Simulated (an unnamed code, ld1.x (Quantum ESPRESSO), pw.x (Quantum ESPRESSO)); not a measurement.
Equation-of-state test of one TM potential (Ta (Z = 73))

```json
{
  "Element": "Ta (Z = 73)",
  "Generator": "ld1.x (Quantum ESPRESSO) 7.5",
  "Type": "norm-conserving Troullier–Martins (Kleinman–Bylander form)",
  "Functional": "PBE",
  "Relativity": "scalar-relativistic",
  "Frozen core": "[Xe] 4f14",
  "Valence charge": "5",
  "Reference configuration": "5d3 6s1.5 6p0 (charge +0.5)",
  "Partial waves": "6p (bound, empty): rc 2.92 bohr; 5d (bound): rc 1.88 bohr; 6s (bound): rc 2.06 bohr",
  "Local potential": "the s channel",
  "Core correction": "Bessel-smoothed model core, default radius (core density twice the valence density)"
}
```

Crystal test: diamond Ta in pw.x 7.5, no spin, 8³ k-points, Fermi–Dirac smearing 0.01 Ry, cutoffs 55/220 Ry. The reference is all-electron LAPW (unnamed code) with the same functional, mesh and smearing; V0 and B0 come from Birch–Murnaghan fits to the pressures at five volumes. Errors are pseudo minus all-electron; Δ is the rms difference of the E(V) curves that follow from these fits, minima aligned, over ±6 % about the mean V0. Mesh and smearing are coarse, so the numbers serve the comparison and aren't converged zero-temperature values; the lattice is a test structure that the element need not adopt.

```
V (Å³/atom)  P all-electron (GPa)  P pseudo (GPa)
     27.063                  3.83            4.43
     27.775                  1.81            2.38
     28.487                 -0.00            0.54
     29.199                 -1.63           -1.12
     29.911                 -3.08           -2.62
```

All-electron: a0 = 6.108 Å (V0 = 28.49 Å³/atom), B0 = 68.6 GPa.

Pseudopotential: mean pressure error (GPa): +0.54; a0 (Å): 6.124; a0 error (%): +0.26; B0 error (%): -0.6; Δ (meV/atom): 3.3. The largest radius (2.92 bohr) exceeds half the bond length (2.50 bohr), so the spheres overlap, which is one possible source of error among others.

Question: At the middle volume, how do free energy and pressure move when the wave cutoff is lowered (ecutrho kept at four times it)?

Answer:

| cutoff (Ry) | shift of F (meV/atom) | shift of P (GPa) |
| --- | --- | --- |
| 25 | +188.6 | -5.10 |
| 33 | +16.6 | -0.21 |
| 44 | +9.2 | -0.02 |

Input at the middle volume:

```
&control
  calculation='scf', prefix='x', pseudo_dir='./', outdir='./tmp', tstress=.true., disk_io='none'
/
&system
  ibrav=0, nat=2, ntyp=1, ecutwfc=55, ecutrho=220, nbnd=12,
  occupations='smearing', smearing='fd', degauss=0.01
/
&electrons
  conv_thr=1e-09, mixing_beta=0.4, electron_maxstep=70
/
ATOMIC_SPECIES
Ta 1.0 Ta.UPF
CELL_PARAMETERS angstrom
  0.00000000 3.05409287 3.05409287
  3.05409287 0.00000000 3.05409287
  3.05409287 3.05409287 0.00000000
ATOMIC_POSITIONS crystal
Ta 0.0000 0.0000 0.0000
Ta 0.2500 0.2500 0.2500
K_POINTS automatic
8 8 8 0 0 0
```

```bash
pw.x < Ta.scf.in > Ta.scf.out
```

Lines of the output:

```
Message from routine setup:
     using ibrav=0 with symmetry is DISCOURAGED, use correct ibrav instead
     lattice parameter (alat)  =       8.1620  a.u.
     unit-cell volume          =     384.4796 (a.u.)^3
     number of electrons       =        10.00
     number of Kohn-Sham states=           12
     kinetic-energy cutoff     =      55.0000  Ry
     charge density cutoff     =     220.0000  Ry
     scf convergence threshold =      1.0E-09
     Exchange-correlation= PBE
     number of k points=    29  Fermi-Dirac smearing, width (Ry)=  0.0100
     iteration #  1     ecut=    55.00 Ry     beta= 0.40
     total energy              =     -62.93940633 Ry
     estimated scf accuracy    <       0.08666885 Ry
     iteration #  2     ecut=    55.00 Ry     beta= 0.40
     total energy              =     -62.94309892 Ry
     estimated scf accuracy    <       0.01264870 Ry
     iteration #  3     ecut=    55.00 Ry     beta= 0.40
     total energy              =     -62.94471830 Ry
     estimated scf accuracy    <       0.00200406 Ry
     iteration #  4     ecut=    55.00 Ry     beta= 0.40
     total energy              =     -62.94500792 Ry
     estimated scf accuracy    <       0.00007102 Ry
     iteration #  5     ecut=    55.00 Ry     beta= 0.40
     c_bands:  1 eigenvalues not converged
     total energy              =     -62.94507920 Ry
     estimated scf accuracy    <       0.00001802 Ry
     iteration #  6     ecut=    55.00 Ry     beta= 0.40
     total energy              =     -62.94507634 Ry
     estimated scf accuracy    <       0.00003286 Ry
     iteration #  7     ecut=    55.00 Ry     beta= 0.40
     total energy              =     -62.94508255 Ry
     estimated scf accuracy    <       0.00000007 Ry
     iteration #  8     ecut=    55.00 Ry     beta= 0.40
     total energy              =     -62.94508254 Ry
     estimated scf accuracy    <       0.00000039 Ry
     iteration #  9     ecut=    55.00 Ry     beta= 0.40
     total energy              =     -62.94508259 Ry
     estimated scf accuracy    <       0.00000001 Ry
     iteration # 10     ecut=    55.00 Ry     beta= 0.40
     total energy              =     -62.94508259 Ry
     estimated scf accuracy    <          2.1E-09 Ry
     iteration # 11     ecut=    55.00 Ry     beta= 0.40
     the Fermi energy is     6.0761 ev
!    total energy              =     -62.94508259 Ry
     estimated scf accuracy    <          2.8E-10 Ry
     smearing contrib. (-TS)   =      -0.01800036 Ry
     The total energy is F=E-TS. E is the sum of the following terms:
     one-electron contribution =      10.12841181 Ry
     hartree contribution      =       1.58146875 Ry
     xc contribution           =     -51.30294111 Ry
     ewald contribution        =     -23.33402168 Ry
     convergence has been achieved in  11 iterations
          total   stress  (Ry/bohr**3)                   (kbar)     P=        5.38
     Message from routine punch:
     Nothing written, as per user request (disk_io='none')
```

The run at the middle volume (29 k-points, 11 iterations) took about 18 s on one core of a shared host (Neoverse-V1, 32 threads, 247 GiB, load 23).
